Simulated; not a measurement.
This is a relaxation of cell and atoms with a PAW code on an ordered 6-atom cell of Al3Sb2P on the zincblende lattice (I-4m2); the level of theory is r2SCAN. It starts from the PBE minimum.

```yaml
crystal:
  lattice:
    - [-2.1140582779, 2.1140582779, 8.9724067645]
    - [2.1140582779, -2.1140582779, 8.9724067645]
    - [2.1140582779, 2.1140582779, -8.9724067645]
  atoms:
    - { symbol: P, position: [0.0, 0.0, 0.0] }
    - { symbol: Al, position: [0.5709729156, 0.0709729156, 0.5] }
    - { symbol: Sb, position: [0.6605386043, 0.6605386043, 0.0] }
    - { symbol: Al, position: [0.25, 0.75, 0.5] }
    - { symbol: Sb, position: [0.3394613957, 0.3394613957, 0.0] }
    - { symbol: Al, position: [0.9290270844, 0.4290270844, 0.5] }
kpoints:
  mp_grid: { grid: [8, 8, 8] }
hamiltonian:
  xc: r2scan
scf:
  occupations: { method: fermi_dirac, width: 0.02 }
relax:
  f_tol: 0.005
  cell: {}
```

The trajectory has 6 recorded frames, each with positions in Å and forces in eV/Å. Some frames, the last among them, repeat a geometry solved again on a basis re-selected at its cell; pressure is positive in compression.

Step 1: energy 0.0 meV/atom from step 1, largest force component 0.066 eV/Å, pressure -1.28 GPa
```xyz
6
Lattice="-2.1141 2.1141 8.9724 2.1141 -2.1141 8.9724 2.1141 2.1141 -8.9724" Properties=species:S:1:pos:R:3:forces:R:3 pbc="T T T"
P     0.0000    0.0000    0.0000    0.0000    0.0000    0.0000
Al    0.0000    2.1141    1.2736    0.0000    0.0000    0.0660
Sb    0.0000    0.0000   11.8532    0.0000    0.0000   -0.0045
Al    2.1141    0.0000    4.4862    0.0000    0.0000    0.0000
Sb    0.0000    0.0000    6.0916    0.0000    0.0000    0.0045
Al    0.0000    2.1141    7.6988    0.0000    0.0000   -0.0660
```

Step 2: energy -0.7 meV/atom from step 1, largest force component 0.229 eV/Å, pressure +0.81 GPa
```xyz
6
Lattice="-2.0928 2.0928 8.8716 2.0928 -2.0928 8.8716 2.0928 2.0928 -8.8716" Properties=species:S:1:pos:R:3:forces:R:3 pbc="T T T"
P     0.0000    0.0000    0.0000    0.0000    0.0000    0.0000
Al    0.0000    2.0928    1.2847    0.0000    0.0000   -0.2290
Sb    0.0000    0.0000   11.7315    0.0000    0.0000   -0.0053
Al    2.0928    0.0000    4.4358    0.0000    0.0000    0.0000
Sb    0.0000    0.0000    6.0118    0.0000    0.0000    0.0053
Al    0.0000    2.0928    7.5870    0.0000    0.0000    0.2290
```

Problem. Estimate where the relaxation ends.

Solution.
Step 3: energy -2.2 meV/atom from step 1, largest force component 0.065 eV/Å, pressure +0.09 GPa
```xyz
6
Lattice="-2.0979 2.0979 8.9117 2.0979 -2.0979 8.9117 2.0979 2.0979 -8.9117" Properties=species:S:1:pos:R:3:forces:R:3 pbc="T T T"
P     0.0000    0.0000    0.0000    0.0000    0.0000    0.0000
Al    0.0000    2.0979    1.2614    0.0000    0.0000    0.0653
Sb    0.0000    0.0000   11.7701    0.0000    0.0000    0.0163
Al    2.0979    0.0000    4.4558    0.0000    0.0000    0.0000
Sb    0.0000    0.0000    6.0533    0.0000    0.0000   -0.0163
Al    0.0000    2.0979    7.6503    0.0000    0.0000   -0.0653
```

Step 4: energy -2.3 meV/atom from step 1, largest force component 0.005 eV/Å, pressure -0.01 GPa
```xyz
6
Lattice="-2.1000 2.1000 8.9104 2.1000 -2.1000 8.9104 2.1000 2.1000 -8.9104" Properties=species:S:1:pos:R:3:forces:R:3 pbc="T T T"
P     0.0000    0.0000    0.0000    0.0000    0.0000    0.0000
Al    0.0000    2.1000    1.2687    0.0000    0.0000    0.0018
Sb    0.0000    0.0000   11.7734    0.0000    0.0000   -0.0053
Al    2.1000    0.0000    4.4552    0.0000    0.0000    0.0000
Sb    0.0000    0.0000    6.0474    0.0000    0.0000    0.0053
Al    0.0000    2.1000    7.6417    0.0000    0.0000   -0.0018
```

Step 5: energy -2.3 meV/atom from step 1, largest force component 0.000 eV/Å, pressure 0.00 GPa
```xyz
6
Lattice="-2.0997 2.0997 8.9120 2.0997 -2.0997 8.9120 2.0997 2.0997 -8.9120" Properties=species:S:1:pos:R:3:forces:R:3 pbc="T T T"
P     0.0000    0.0000    0.0000    0.0000    0.0000    0.0000
Al    0.0000    2.0997    1.2689    0.0000    0.0000   -0.0001
Sb    0.0000    0.0000   11.7751    0.0000    0.0000    0.0001
Al    2.0997    0.0000    4.4560    0.0000    0.0000    0.0000
Sb    0.0000    0.0000    6.0490    0.0000    0.0000   -0.0001
Al    0.0000    2.0997    7.6431    0.0000    0.0000    0.0001
```

Step 6: energy -2.2 meV/atom from step 1, largest force component 0.000 eV/Å, pressure 0.00 GPa
```xyz
6
Lattice="-2.0997 2.0997 8.9120 2.0997 -2.0997 8.9120 2.0997 2.0997 -8.9120" Properties=species:S:1:pos:R:3:forces:R:3 pbc="T T T"
P     0.0000    0.0000    0.0000    0.0000    0.0000    0.0000
Al    0.0000    2.0997    1.2689    0.0000    0.0000   -0.0002
Sb    0.0000    0.0000   11.7751    0.0000    0.0000    0.0001
Al    2.0997    0.0000    4.4560    0.0000    0.0000    0.0000
Sb    0.0000    0.0000    6.0490    0.0000    0.0000   -0.0001
Al    0.0000    2.0997    7.6431    0.0000    0.0000    0.0002
```

The walk took 5 steps, besides SCFs solved again on a fresh basis, and changed the volume by -2.0 %. The last SCF, on a fresh basis, lies 2.2 meV an atom below the first. Final cell: space group I-4m2 (No. 119), tetragonal; conventional cell a = 4.199 Å, c = 17.824 Å, 26.19 Å³ an atom. P has 4 Al at 2.45 Å; Al has 2 P at 2.45 Å and 2 Sb at 2.64 Å; Sb has 4 Al at 2.64 Å; Al has 4 Sb at 2.64 Å.

Run as `dft run input.yaml --threads 4 --pin off --max-ram 6451MiB --backend cpu --events-out ev --progress --plain --runs-dir out`.

Problem. It ran on 4 threads of Arm Neoverse V2, with other jobs on the host. About how long did it take, and what peak of host memory did it reach?

Solution. About 52 s, with a peak of 0.84 GiB.

Computed, not measured; no magnetism was allowed, and whether the structure is a known phase isn't checked.
